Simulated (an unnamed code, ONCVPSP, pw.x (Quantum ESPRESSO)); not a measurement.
# Equation-of-state test of one ONCV potential (titanium (Ti))

Ti (Z = 22), optimised norm-conserving Vanderbilt (ONCV), made with ONCVPSP 4.0.1.1 (patched build) (PBE, scalar-relativistic). Core [Ne], reference 3s2 3p6 3d2 4s2. Waves: 3s+4s: rc 2.00 bohr, ncon 3, nbas 6, qcut 6 1/bohr, 2 projectors; 3p: rc 1.65 bohr, ncon 4, nbas 7, qcut 10.4 1/bohr, 2 projectors, debl 2 Ha; 3d: rc 1.60 bohr, ncon 4, nbas 9, qcut 9.2 1/bohr, 2 projectors, debl 1.8 Ha. Local part: polynomial inside 1.20 bohr (lpopt 5, dvloc0 6 Ha). Core correction: Teter function, fcfact 4.5, rcfact 1.45.

Atomic tests: cutoffs needed: 33 Ha and 37 Ha (the cutoffs (Ha) at which the residual kinetic energy of the hardest occupied pseudo-wave falls to 1 and 0.1 mHa per electron); ghost test: no bound ghost flagged; no localised positive-energy state flagged; largest excitation error: +29 meV (all-electron minus pseudo) for 3s2 3p6 3d1 4s0, out of 4 test configurations.

Crystal test: bcc Ti in pw.x 7.5, no spin, 14³ k-points, Fermi–Dirac smearing 0.01 Ry, cutoffs 90/360 Ry. The reference is all-electron LAPW (unnamed code) with the same functional, mesh and smearing; V0 and B0 come from Birch–Murnaghan fits to the pressures at five volumes. Errors are pseudo minus all-electron; Δ is the rms difference of the E(V) curves that follow from these fits, minima aligned, over ±6 % about the mean V0. Mesh and smearing are coarse, so the numbers serve the comparison and aren't converged zero-temperature values; the lattice is a test structure that the element need not adopt.

All-electron: a0 = 3.264 Å (V0 = 17.38 Å³/atom), B0 = 104.1 GPa.

Question: How far does the potential miss the all-electron equation of state?

Answer: mean pressure error (GPa): +0.10; a0 (Å): 3.265; a0 error (%): +0.03; B0 error (%): -0.0; Δ (meV/atom): 0.4.

```tsv
V (Å³/atom)	P all-electron (GPa)	P pseudo (GPa)
16.476	6.10	6.22
16.909	3.01	3.11
17.343	0.23	0.33
17.777	-2.25	-2.16
18.210	-4.47	-4.39
```

Question: At the middle volume, how do free energy and pressure move when the wave cutoff is lowered (ecutrho kept at four times it)?

Answer:

```tsv
cutoff (Ry)	shift of F (meV/atom)	shift of P (GPa)
40	+2363.3	-67.44
54	+372.0	-19.44
72	+9.8	-1.16
```

The run at the middle volume (104 k-points, 7 iterations) took about 55 s on one core of a shared host (Neoverse-N1, 64 threads, 124 GiB, load 58).
